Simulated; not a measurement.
B started on a Zn site and B started on a Zn site, 5.65 Å apart on the ideal sites in chalcopyrite ZnGeAs2, 64 atoms, charge 0

Method: DFT, PBEsol, PAW, plane waves.

Command:

```sh
dft run in.yaml --threads 8 --pin off --max-ram 118750MiB --runs-dir r --events-out ev --progress --plain --backend cuda --devices 0,
```

The input less its lattice and atoms:

```yaml
crystal:
  symmetry: { detect: false }
kpoints:
  mp_grid: { grid: [1, 1, 1], shift: [0.25, 0.25, 0.25] }
hamiltonian:
  xc: pbesol
scf:
  occupations: { method: fermi_dirac, width: 0.01 }
relax:
  f_tol: 0.03
  max_steps: 80
  escape_saddle: false
  adjacent_minimum: "off"
output:
  forces: true
  eigenvalues: true
  populations: true
```

Start:

```xyz
64
Lattice="11.3094 -0.0011 -0.0003 -0.0011 11.3094 -0.0003 -0.0003 -0.0003 11.1844" Properties=species:S:1:pos:R:3 pbc="T T T"
Zn    0.0066   11.3061   11.1647
Zn    0.0395    5.6710    0.0144
Zn    5.6371   11.2894   11.1749
Zn    5.6620    5.6570    0.0206
Zn    0.0205    8.5031    2.7849
Zn    5.6374    8.4916    2.7699
Zn    2.8061    0.0096    8.3716
Zn    2.8430    5.6648    8.4128
Zn    8.4599    0.0072    8.3618
Zn    8.4719    5.6514    8.3571
Zn    2.8424    2.8573    5.5961
Zn    2.7948    8.4926    5.5709
Zn    8.5282    2.8131    5.6237
Zn    8.4895    8.4687    5.5993
B    11.2721    2.8106    2.8059
B     5.6460    2.8096    2.7884
Ge   11.3092    0.0296    5.6237
Ge   11.2568    5.6258    5.5737
Ge    5.6681    0.0023    5.5973
Ge    5.6386    5.6596    5.5707
Ge    2.8404    0.0163    2.7716
Ge    2.8330    5.6542    2.7863
Ge    8.5192   11.2851    2.8372
Ge    8.4835    5.6381    2.8271
Ge    2.8142    2.8441   11.1451
Ge    2.8075    8.4821   11.1806
Ge    8.4799    2.8105   11.1656
Ge    8.5375    8.4706    0.0245
Ge   11.2840    2.8161    8.3582
Ge   11.3040    8.4537    8.4090
Ge    5.6615    2.8170    8.3660
Ge    5.6278    8.4736    8.3864
As    1.4363    1.3857    1.4411
As    1.4347    7.0816    1.3876
As    7.0481    1.4008    1.3836
As    7.0497    7.0581    1.3862
As    1.4374    1.4398    7.0092
As    1.4752    7.0551    6.9910
As    7.0695    1.4192    7.0060
As    7.0697    7.0557    7.0065
As    4.2234    4.2615    1.3760
As    4.2409    9.8846    1.3919
As    9.8855    4.2100    1.4125
As    9.9108    9.8635    1.4289
As    4.2365    1.4338    4.2355
As    4.2498    7.1046    4.2159
As    9.8989    1.4154    4.1816
As    9.9416    7.0404    4.1843
As    1.4005    4.2382    4.2372
As    1.4102    9.8906    4.2004
As    7.0564    4.2340    4.1687
As    7.0500    9.9130    4.1951
As    4.2788    4.2361    6.9734
As    4.2899    9.9077    6.9722
As    9.8960    4.2673    7.0104
As    9.8653    9.8925    6.9659
As    1.3915    4.2479    9.8116
As    1.4030    9.9011    9.7627
As    7.0314    4.2730    9.7968
As    7.0549    9.8964    9.7857
As    4.2497    1.3819    9.7597
As    4.2002    7.0753    9.8058
As    9.8880    1.3869    9.7746
As    9.8585    7.0102    9.8036
```

Steps:

| step | energy less the first (eV) | largest force component (eV/Å) |
| --- | --- | --- |
| start | 0.000 | 1.508 |
| 1 | -2.240 | 0.612 |
| 2 | -2.667 | 0.411 |
| 3 | -2.749 | 0.064 |
| 4 | -2.751 | 0.026 |

A structure on the way, about -2.67 eV from the start:

```xyz
64
Lattice="11.3094 -0.0011 -0.0003 -0.0011 11.3094 -0.0003 -0.0003 -0.0003 11.1844" Properties=species:S:1:pos:R:3 pbc="T T T"
Zn   11.2856    0.0204    0.0410
Zn    0.0281    5.6115    0.0477
Zn    5.6284    0.0217    0.0423
Zn    5.6751    5.6042    0.0524
Zn   11.3042    8.4746    2.8045
Zn    5.6423    8.4704    2.8008
Zn    2.8272   11.2911    8.3823
Zn    2.8275    5.6500    8.3852
Zn    8.4790   11.2862    8.3818
Zn    8.4688    5.6481    8.3758
Zn    2.8123    2.8397    5.4972
Zn    2.8176    8.4765    5.5953
Zn    8.4749    2.8329    5.4971
Zn    8.4777    8.4742    5.5944
B    11.2489    2.7960    2.7609
B     5.5962    2.7831    2.7742
Ge    0.0574    0.0820    5.5418
Ge   11.2631    5.5900    5.5390
Ge    5.7138    0.0824    5.5350
Ge    5.6055    5.5917    5.5384
Ge    2.8185    0.1302    2.7870
Ge    2.8248    5.5122    2.7760
Ge    8.4681    0.1368    2.7835
Ge    8.4875    5.5166    2.7764
Ge    2.8286    2.8272    0.1037
Ge    2.8369    8.4838    0.0055
Ge    8.4874    2.8285    0.0861
Ge    8.4991    8.4794    0.0085
Ge    0.0155    2.8165    8.4063
Ge   11.2966    8.4800    8.3815
Ge    5.6691    2.8138    8.4042
Ge    5.6464    8.4861    8.3815
As    1.1904    1.5946    1.5665
As    1.4414    7.0469    1.4153
As    6.8461    1.6085    1.5449
As    7.0963    7.0432    1.4159
As    1.4847    1.4330    6.9841
As    1.4153    7.0355    6.9603
As    7.1407    1.4306    6.9813
As    7.0664    7.0377    6.9574
As    4.4692    4.0649    1.5641
As    4.2159    9.9266    1.4249
As   10.1074    4.0803    1.5400
As    9.8755    9.9296    1.4294
As    4.4146    1.6338    4.0483
As    4.1805    7.0322    4.1848
As   10.0754    1.6271    4.0497
As    9.8365    7.0359    4.1908
As    1.2031    4.0174    4.0166
As    1.4706    9.9310    4.1961
As    6.8663    4.0298    4.0136
As    7.1275    9.9296    4.1927
As    4.2067    4.2253    6.9916
As    4.2478    9.9444    6.9415
As    9.8616    4.2230    6.9886
As    9.9021    9.9374    6.9417
As    1.4669    4.2676    9.8226
As    1.4205    9.9242    9.8133
As    7.1152    4.2675    9.8205
As    7.0772    9.9243    9.8229
As    4.2101    1.3915    9.8231
As    4.2476    7.0230    9.8197
As    9.8661    1.3859    9.8149
As    9.8997    7.0153    9.8153
```

End:

```
Zn B Ge As
1.0
    11.30935   -0.00115   -0.00026
    -0.00115   11.30935   -0.00026
    -0.00026   -0.00026   11.18436
Zn B Ge As
14 2 16 32
Direct
  0.99772 0.00119 0.00298
  0.00183 0.49649 0.00364
  0.49770 0.00123 0.00311
  0.50179 0.49626 0.00374
  0.99936 0.74908 0.25168
  0.49912 0.74888 0.25157
  0.25062 0.99745 0.74921
  0.24954 0.50014 0.74897
  0.75057 0.99734 0.74931
  0.74918 0.50010 0.74864
  0.24893 0.25042 0.49249
  0.24914 0.74945 0.50087
  0.74918 0.25032 0.49254
  0.74939 0.74948 0.50075
  0.99545 0.24749 0.24770
  0.49538 0.24730 0.24780
  0.00520 0.00676 0.49646
  0.99594 0.49533 0.49557
  0.50533 0.00667 0.49626
  0.49595 0.49533 0.49564
  0.24958 0.00955 0.24886
  0.24922 0.48995 0.24777
  0.74948 0.00959 0.24866
  0.74929 0.48992 0.24798
  0.24986 0.24976 0.00706
  0.25100 0.75001 0.00052
  0.74993 0.24984 0.00686
  0.75111 0.74987 0.00064
  0.00161 0.24926 0.75174
  0.99969 0.75025 0.74967
  0.50156 0.24918 0.75155
  0.49975 0.75033 0.74981
  0.10778 0.13903 0.13772
  0.12639 0.62395 0.12616
  0.60784 0.13939 0.13738
  0.62643 0.62375 0.12627
  0.13111 0.12660 0.62526
  0.12470 0.62269 0.62252
  0.63118 0.12646 0.62518
  0.62466 0.62285 0.62245
  0.39131 0.36203 0.13729
  0.37399 0.87682 0.12729
  0.89116 0.36222 0.13713
  0.87416 0.87680 0.12735
  0.38855 0.14222 0.36364
  0.36963 0.62210 0.37466
  0.88873 0.14211 0.36342
  0.86976 0.62214 0.37463
  0.10958 0.35792 0.36112
  0.12982 0.87853 0.37539
  0.60955 0.35800 0.36112
  0.62988 0.87835 0.37519
  0.37262 0.37390 0.62519
  0.37602 0.87797 0.62096
  0.87270 0.37390 0.62521
  0.87592 0.87795 0.62098
  0.12909 0.37787 0.87804
  0.12605 0.87741 0.87735
  0.62892 0.37780 0.87790
  0.62611 0.87740 0.87762
  0.37281 0.12297 0.87721
  0.37530 0.62149 0.87723
  0.87279 0.12295 0.87717
  0.87517 0.62137 0.87705
```

The calculation finished and met its thresholds.

Time: 8.7 s of wall time on one NVIDIA GB300 with 8 processor threads, on a host shared with other runs; peak host memory 2.2 GiB.

Problem. How much energy did the relaxation gain, and which atom moved most?

Solution. 2.75 eV in 4 steps, from a start with small random displacements; atom 49 (As) moved 0.32 Å, the median atom 0.06 Å (drift of the whole cell removed).

The one k point has no symmetry partners, which can distort the end along one axis.
